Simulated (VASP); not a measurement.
# VASP 6.6.1 run: BaF2

INCAR

```
EDIFF = 1E-7
ENCUT = 520
LASPH = .TRUE.
ALGO = Fast
ISIF = 2
LREAL = .FALSE.
NBANDS = 19
PREC = Accurate
SIGMA = 0.02
NSW = 0
ISMEAR = -1
METAGGA = SCAN
IBRION = -1
NELM = 120
LWAVE = .FALSE.
LCHARG = .FALSE.
```

KPOINTS

```
KPOINTS created by Atomic Simulation Environment
0
Gamma
8 8 8
0 0 0
```

POSCAR

```
Ba F
 1.0000000000000000
     0.0000000000000000    3.0971637720000000    3.0971637720000000
     3.0042488588000000    0.0000000000000000    3.0971637720000000
     3.0042488588000000    3.0971637720000000    0.0000000000000000
 Ba  F
   1   2
Cartesian
  0.0000000000000000  0.0000000000000000  0.0000000000000000
  1.5021244293999998  1.5485818860000000  1.5485818860000000
  4.5063732881999998  4.6457456580000009  4.6457456580000001
```

The recommended PBE PAW datasets give the neutral cell 24 valence electrons.

Command

```
mpirun -np 1 vasp_std
```

OSZICAR

```
N       E                     dE             d eps       ncg     rms          rms(c)
DAV:   1     0.102453585807E+03    0.10245E+03   -0.13489E+04  2242   0.121E+03
DAV:   2    -0.608293048883E+02   -0.16328E+03   -0.15786E+03  2722   0.274E+02
DAV:   3    -0.680145445670E+02   -0.71852E+01   -0.71587E+01  2833   0.581E+01
DAV:   4    -0.681074124174E+02   -0.92868E-01   -0.92794E-01  2668   0.660E+00
DAV:   5    -0.681098081160E+02   -0.23957E-02   -0.23956E-02  2634   0.792E-01    0.838E+00
RMM:   6    -0.589127592264E+02    0.91970E+01   -0.24425E+00  2254   0.106E+01    0.323E+00
RMM:   7    -0.589189627444E+02   -0.62035E-02   -0.12856E+00  2699   0.672E+00    0.265E+00
RMM:   8    -0.592210840823E+02   -0.30212E+00   -0.18499E+00  2452   0.943E+00    0.372E+00
RMM:   9    -0.589131995567E+02    0.30788E+00   -0.81792E-01  2764   0.557E+00    0.372E-01
RMM:  10    -0.589146133277E+02   -0.14138E-02   -0.56105E-02  2917   0.156E+00    0.166E-01
RMM:  11    -0.589208402174E+02   -0.62269E-02   -0.42840E-02  2809   0.123E+00    0.515E-01
RMM:  12    -0.589167247965E+02    0.41154E-02   -0.87218E-03  2885   0.563E-01    0.203E-01
RMM:  13    -0.589162874184E+02    0.43738E-03   -0.27191E-03  2927   0.322E-01    0.564E-02
RMM:  14    -0.589162882257E+02   -0.80727E-06   -0.26402E-04  3154   0.767E-02    0.449E-02
RMM:  15    -0.589162802617E+02    0.79640E-05   -0.96364E-05  3200   0.482E-02    0.262E-02
RMM:  16    -0.589162703093E+02    0.99524E-05   -0.25328E-05  3033   0.280E-02    0.149E-02
RMM:  17    -0.589162678200E+02    0.24893E-05   -0.10525E-05  3197   0.186E-02    0.496E-03
RMM:  18    -0.589162665472E+02    0.12728E-05   -0.37973E-06  3000   0.105E-02    0.397E-04
RMM:  19    -0.589162662744E+02    0.27279E-06   -0.90505E-07  2597   0.436E-03    0.104E-03
RMM:  20    -0.589162665407E+02   -0.26630E-06   -0.28761E-07  1944   0.174E-03    0.274E-04
RMM:  21    -0.589162665416E+02   -0.89176E-09   -0.93784E-08  1470   0.857E-04
   1 F= -.58916267E+02 E0= -.58916267E+02  d E =-.954970E-11
```

From OUTCAR

```
k-points           NKPTS =     59   k-points in BZ     NKDIM =     59   number of bands    NBANDS=     19

   NELECT =      24.0000    total number of electrons

   dimension x,y,z NGX =    36 NGY =   32 NGZ =   32
   dimension x,y,z NGXF=    72 NGYF=   64 NGZF=   64

  energy-cutoff  :      520.00
  volume of cell :       57.64
      direct lattice vectors                 reciprocal lattice vectors
     0.000000000  3.097163772  3.097163772    -0.166430953  0.161438024  0.161438024
     3.004248859  0.000000000  3.097163772     0.166430953 -0.161438024  0.161438024
     3.004248859  3.097163772  0.000000000     0.166430953  0.161438024 -0.161438024

 k-points in reciprocal lattice and weights: KPOINTS created by Atomic Simulation Env
   0.00000000  0.00000000  0.00000000       0.002
   0.12500000  0.00000000  0.00000000       0.016
   0.25000000  0.00000000  0.00000000       0.016
   0.37500000  0.00000000  0.00000000       0.016
   0.50000000  0.00000000  0.00000000       0.008
   0.12500000  0.12500000  0.00000000       0.008
   0.25000000  0.12500000  0.00000000       0.031
   0.37500000  0.12500000  0.00000000       0.031
   ...

 E-fermi :  -2.0053

 k-point     1 :       0.0000    0.0000    0.0000
  band No.  band energies     occupation
      1     -26.0966      2.00000
      2     -22.7098      2.00000
      3     -22.5065      2.00000
      4     -10.3075      2.00000
      5     -10.3074      2.00000
      6     -10.3065      2.00000
      7      -4.0853      2.00000
      8      -4.0471      2.00000
      9      -4.0471      2.00000
     10      -2.6085      2.00000
     11      -2.6085      2.00000
     12      -2.5143      2.00000
     13       4.8711      0.00000
     14       7.3678      0.00000
     15       7.6934      0.00000
     16       9.9845      0.00000
     17       9.9850      0.00000
     18      10.2904      0.00000
     19      13.7079      0.00000

 k-point     2 :       0.1250    0.0000    0.0000
  band No.  band energies     occupation
      1     -26.0543      2.00000
      2     -22.7249      2.00000
      3     -22.5576      2.00000
      4     -10.3445      2.00000
      5     -10.3385      2.00000
      6     -10.3306      2.00000
      7      -4.0029      2.00000
      8      -3.9799      2.00000
      9      -3.8791      2.00000
     10      -2.7002      2.00000
     11      -2.6234      2.00000
     12      -2.5586      2.00000
     13       5.2264      0.00000
     14       7.3724      0.00000
     15       7.6521      0.00000
     16       9.8309      0.00000
     17      10.0068      0.00000
     18      10.2492      0.00000
     19      13.1166      0.00000

 k-point     3 :       0.2500    0.0000    0.0000
  band No.  band energies     occupation
      1     -25.9462      2.00000
      2     -22.7825      2.00000
      3     -22.6671      2.00000
      4     -10.4269      2.00000
      5     -10.4110      2.00000
      6     -10.3847      2.00000
      7      -3.8311      2.00000
      8      -3.8308      2.00000
      9      -3.4550      2.00000
     10      -2.9179      2.00000
     11      -2.6444      2.00000
     12      -2.6192      2.00000
     13       6.0397      0.00000
     14       7.3958      0.00000
     15       7.5756      0.00000
     16       9.3653      0.00000
     17      10.0873      0.00000
     18      10.2422      0.00000
     19      12.1639      0.00000

 ...

  Total        1.2635847      0.7575046      0.7575046      0.0000000      0.0000000      0.0000000
  in kB       35.1253519     21.0572493     21.0572493      0.0000000      0.0000000      0.0000000
  external PRESSURE =      25.7466168 kB  Pullay stress =       0.0000000 kB

 POSITION                                       TOTAL-FORCE (eV/Angst)
 -----------------------------------------------------------------------------------
      0.00000      0.00000      0.00000         0.000000     -0.000000     -0.000000
      1.50212      1.54858      1.54858         0.000000     -0.000000     -0.000000
      4.50637      4.64575      4.64575        -0.000000      0.000000      0.000000
 -----------------------------------------------------------------------------------
    total drift:                                0.000000      0.000000      0.000000

  FREE ENERGIE OF THE ION-ELECTRON SYSTEM (eV)
  ---------------------------------------------------
  free  energy   TOTEN  =       -58.9162665416 eV

  energy  without entropy=      -58.9162665416  energy(sigma->0) =      -58.91626654
```

It converged. Results: gap between bands v and c on the k mesh 7.32 eV; least direct gap on the k mesh 7.39 eV; pressure 2.6 GPa. Band v is the last that the valence electrons fill when counted band by band, and c is the next.

On sound settings PBE gives a gap of 6.87 eV on its mesh and a pressure of 4.7 GPa for the intended cell.

The run took about 5.1 min on one core of a shared host (Intel Xeon Platinum 8488C) and held 0.23 GiB at most.
